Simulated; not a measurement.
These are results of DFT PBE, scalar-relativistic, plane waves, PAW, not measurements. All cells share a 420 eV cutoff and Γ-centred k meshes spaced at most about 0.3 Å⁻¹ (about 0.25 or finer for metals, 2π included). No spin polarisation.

All energies are static (0 K, no zero-point motion).

Compare these two cells of La₄YO, each relaxed at this level.

A.

Space group I4/m (No. 87). a = 8.781 Å, b = 8.781 Å, c = 4.710 Å, α = 90.00°, β = 90.00°, γ = 90.00°
| atom | site | symmetry | x | y | z |
| --- | --- | --- | --- | --- | --- |
| La | 8h | m.. | 0.2193 | 0.4046 | 0.0000 |
| Y | 2a | 4/m.. | 0.0000 | 0.0000 | 0.0000 |
| O | 2b | 4/m.. | 0.0000 | 0.0000 | 0.5000 |

B.

Space group P-3m1 (No. 164). a = 3.732 Å, b = 3.732 Å, c = 15.319 Å, α = 90.00°, β = 90.00°, γ = 120.00°
```
atom  site  symmetry       x       y       z
  La    2d       3m.  0.6667  0.3333  0.5923
  La    2d       3m.  0.6667  0.3333  0.1889
   Y    1a      -3m.  0.0000  0.0000  0.0000
   O    1b      -3m.  0.0000  0.0000  0.5000
```

Question: Which is lower in energy, and by how much?

Answer: A is lower, by 58 meV/atom. A has space group I4/m (No. 87), 30.3 Å³/atom and no gap on its mesh; B has space group P-3m1 (No. 164), 30.8 Å³/atom and no gap. Counting La or Y atoms around O (for each partner element, those within 1.25 times its shortest distance or 1.15 times the sum of covalent radii, where it is the nearest in units of that sum or under 1.3), A and B both have O 6. Both come from invented guesses.

A magnetic state wasn't ruled out in cells without spin, among them I4/m, P-3m1. Cells relaxed within their symmetry can be saddle points.
